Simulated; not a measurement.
Computed with an electronic-structure code, DFT PBE, scalar-relativistic, plane waves, PAW. All cells share a 420 eV cutoff and Γ-centred k meshes spaced at most about 0.3 Å⁻¹ (about 0.25 or finer for metals, 2π included). No spin polarisation in the final relaxations.

These are static total energies at zero pressure. All come from trial cells, and lower structures may exist.

Task: Which of these relaxed structures of AlGa5Sb6 is the lowest in energy?
A.

```
Al Ga Sb
1.0
     4.38077    0.00000    0.00000
    -2.19038    3.79386    0.00000
     0.00000    0.00000   21.66184
Al Ga Sb
1 5 6
Direct
  0.66667 0.33333 0.16657
  0.66667 0.33333 0.50024
  0.66667 0.33333 0.83346
  0.33333 0.66667 0.00007
  0.33333 0.66667 0.33379
  0.33333 0.66667 0.66684
  0.66667 0.33333 0.29159
  0.66667 0.33333 0.62491
  0.66667 0.33333 0.95813
  0.33333 0.66667 0.12473
  0.33333 0.66667 0.45835
  0.33333 0.66667 0.79151
```

B.

```
Al Ga Sb
1.0
     4.39824    0.00000    0.00000
     0.00000    4.39824    0.00000
     0.00000    0.00000   18.63138
Al Ga Sb
1 5 6
Direct
  0.00000 0.00000 0.00000
  0.00000 0.00000 0.66656
  0.50000 0.50000 0.83303
  0.50000 0.50000 0.16697
  0.00000 0.00000 0.33344
  0.50000 0.50000 0.50000
  0.50000 0.00000 0.74980
  0.00000 0.50000 0.91654
  0.50000 0.00000 0.08346
  0.00000 0.50000 0.25020
  0.50000 0.00000 0.41672
  0.00000 0.50000 0.58328
```

Result: B. It has Al and Ga ordered on zinc blende sites, space group P-4m2 (No. 115); the next, A, with Al and Ga ordered on wurtzite sites, space group P3m1 (No. 156), lies 11 meV/atom higher. Counting Sb atoms around Al and Ga (those within 1.25 times the shortest such distance or 1.15 times the sum of covalent radii), the lowest and the next both have Al 4, Ga 4.

These runs have no spin–orbit coupling, which can matter for Sb. Cells relaxed within their symmetry can be saddle points. Some types were kept out of the candidates beforehand, so the set may lack a known form.

Of two of the runs behind this (PBE cell relaxation; inputs of 12 atoms), the shorter took 5.1 min of wall time and the longer 13 min, on one thread of Arm Neoverse V2. Launch command: `dft run input.yaml --threads 1 --pin off --max-ram 2560MiB --backend cpu --events-out ev --progress --plain --runs-dir out`. The hosts were shared, so the times are rough. The program was a development build.
